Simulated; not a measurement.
# KCuF3, a known structure type with other elements, at an estimated volume

```
Cu F K
1.0
     4.11043    0.00000    0.00000
     0.00000    4.11043    0.00000
     0.00000    0.00000    4.11043
Cu F K
1 3 1
Cartesian
  0.0000 0.0000 0.0000
  2.0552 0.0000 0.0000
  0.0000 2.0552 0.0000
  0.0000 0.0000 2.0552
  2.0552 2.0552 2.0552
```

Method: PBE, with U_eff = 6.22 eV on Cu d (all-electron-ortho-atomic projectors), collinear spin; PAW, plane waves to 420 eV, 6×6×6 Γ-centred mesh, fermi-dirac occupations (width 0.1 eV), atoms fixed.

Magnetic state (reached from a saved solution, and it need not be the lowest): Cu1 up.

Question: What is the band gap?

Answer: The gap is 0.93 eV, indirect or between spins (the least direct gap found is 1.17 eV).

Question: Which element gives electrons and which takes them?

Answer: Bader charges in e: K +0.89, Cu +1.43, F -0.77. In the mean Cu gives up most and F takes most.

Question: What do density and ELF say about some of the short contacts?

Answer: Cu–F at 2.06 Å: least valence density 0.43 e/Å³ and ELF 0.10 there. K–F at 2.91 Å: least valence density 0.07 e/Å³ and ELF 0.02 there, a closed-shell (ionic or weak) contact. These are pseudo-fields; inside the PAW spheres they differ from the all-electron ones.

Question: Are the atoms at rest?

Answer: The forces vanish by the symmetry of the sites.

Origin: a known structure type with other elements, at an estimated volume, so it need not be a known compound.

Time and hardware: the run behind this (5 atoms in its input) took 2.2 min on one thread (processor not recorded). The program was a development build.
